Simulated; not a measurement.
An ordered 8-atom cell of AlIn₃Sb₄ on the zincblende lattice (R3m) was put through the program (plane waves). It starts from the PBE minimum.

Starting structure:
```cif
data_structure
_symmetry_space_group_name_H-M 'P 1'
_symmetry_Int_Tables_number 1
_cell_length_a 15.3120
_cell_length_b 15.3120
_cell_length_c 15.3120
_cell_angle_alpha 17.357
_cell_angle_beta 17.357
_cell_angle_gamma 17.357
_cell_volume 278.83
loop_
_atom_site_label
_atom_site_type_symbol
_atom_site_fract_x
_atom_site_fract_y
_atom_site_fract_z
_atom_site_occupancy
Al1 Al 0.99991 0.99991 0.99991 1
In1 In 0.25204 0.25204 0.25204 1
In2 In 0.50001 0.50001 0.50001 1
In3 In 0.74813 0.74813 0.74813 1
Sb1 Sb 0.31568 0.31568 0.31568 1
Sb2 Sb 0.56335 0.56335 0.56335 1
Sb3 Sb 0.81141 0.81141 0.81141 1
Sb4 Sb 0.05947 0.05947 0.05947 1
```

The log, with set-up remarks and timings taken out:
```
Crystal: 8 atoms, lattice volume = 278.827 Å³
Basis set: ecut = 500 eV, 7153 PW (Γ), FFT grids on a1−a2, a2, −a2+a3
Bands: 62, of which v1, the nominal top of the filled ones, is band 51 counted from 1 (50 counted from 0)
Symmetry: 6 space group operations
Space group: R3m (ITA 160)
k-points: 32 of 216 (time reversal used)
preconditioner: auto → Resta (q_TF=auto, 2.307 Å⁻¹)  ε∞=2.8  [insulator: Δε(μ)=0.164 eV  σ=0.020 eV  ℏωp=17.5 eV]
relax step 1: F+E_penalty+E_count = -43374.21877945 eV  max|allowed force component| = 5.933e-2 eV/Å  Δτ_max = 0.0000 Å  P = -1.442 GPa  Ω = 278.827 Å³
relax step 2: F+E_penalty+E_count = -43374.22638865 eV  max|allowed force component| = 1.883e-1 eV/Å  Δτ_max = 0.0321 Å  P = +1.413 GPa  Ω = 262.238 Å³
relax step 3: F+E_penalty+E_count = -43374.26065164 eV  max|allowed force component| = 9.408e-2 eV/Å  Δτ_max = 0.0405 Å  P = -0.031 GPa  Ω = 269.727 Å³
relax step 4: F+E_penalty+E_count = -43374.26077886 eV  max|allowed force component| = 7.064e-2 eV/Å  Δτ_max = 0.0265 Å  P = -0.128 GPa  Ω = 270.490 Å³
relax step 5: F+E_penalty+E_count = -43374.26220663 eV  max|allowed force component| = 5.856e-4 eV/Å  Δτ_max = 0.0124 Å  P = -0.003 GPa  Ω = 269.665 Å³
relax step 6: F+E_penalty+E_count = -43374.26181017 eV  max|allowed force component| = 5.912e-4 eV/Å  Δτ_max = 0.0000 Å  P = -0.005 GPa  Ω = 269.665 Å³  (SCF on a basis re-selected at this cell)
SCF converged after 6 iterations
Free energy (F): -43374.261810 eV
Fermi energy:    6.871992 eV
--- Per-component energies (eV) ---
  E_band       = -1086.690999
  E_kinetic    = 1575.793817
  E_local      = -12228.803968
  E_nonlocal   = 2568.388364
  E_hartree    = 5343.016101
  E_xc         = -1145.975038
  E_vxc        = -758.240958
  E_paw        = -31440.446103
  E_vpaw       = -2980.916383
  E_vtau       = 51.055790
  E_ewald      = -8051.095680
  E_core_change = 4.860677
--- Stress (GPa, compression-positive) ---
       -0.004276       0.000000       0.000000
        0.000000      -0.004276       0.000000
        0.000000       0.000000      -0.007561
  P = ⅓ Tr σ = -0.0054 GPa (-0.054 kbar)
--- Relaxed structure (5 steps of the walk, 5 accepted, 1 SCFs on fresh bases) ---
  F+E_penalty+E_count = -43374.26181017 eV   max|allowed force component| = 5.912e-4 eV/Å
  cell:  # Å, volume = 269.6647 Å³
    - [2.284387, 1.318892, 14.917426]
    - [-2.284387, 1.318892, 14.917426]
    - [0.000000, -2.637783, 14.917426]
  atoms:
    - { symbol: Al, position: [0.999890, -0.000110, -0.000110] }
    - { symbol: In, position: [0.251962, 0.251962, 0.251962] }
    - { symbol: In, position: [0.500040, 0.500040, 0.500040] }
    - { symbol: In, position: [0.748258, 0.748258, 0.748258] }
    - { symbol: Sb, position: [0.315531, 0.315531, 0.315531] }
    - { symbol: Sb, position: [0.563290, 0.563290, 0.563290] }
    - { symbol: Sb, position: [0.811454, 0.811454, 0.811454] }
    - { symbol: Sb, position: [0.059575, 0.059575, 0.059575] }
```

Question: Which of these blocks stood in the input: relax, gw, phonons, dielectric, magnetization (spin_orbit)?

Answer: relax. The relax steps with a changing cell volume need the relax block with cell.

Question: Which k mesh was typed?

Answer: 6×6×6, Γ-centred.

Question: How were the bands filled?

Answer: With smearing of width σ = 0.02 eV (Fermi-Dirac in this run).

Question: Which functional?

Answer: r2SCAN. The term E_vtau belongs to a meta-GGA, which reads the kinetic-energy density. Close relatives of this functional can't be ruled out from these lines alone.

Run as `dft run input.yaml --threads 4 --pin off --max-ram 6451MiB --backend cpu --events-out ev --progress --plain --runs-dir out`. Wall time 5.7 min on 4 threads of Arm Neoverse N1 (shared host), load about 0.4 per core; peak host memory 1.5 GiB.

No spin polarisation. The prototype was imposed, so other structures may be more stable.
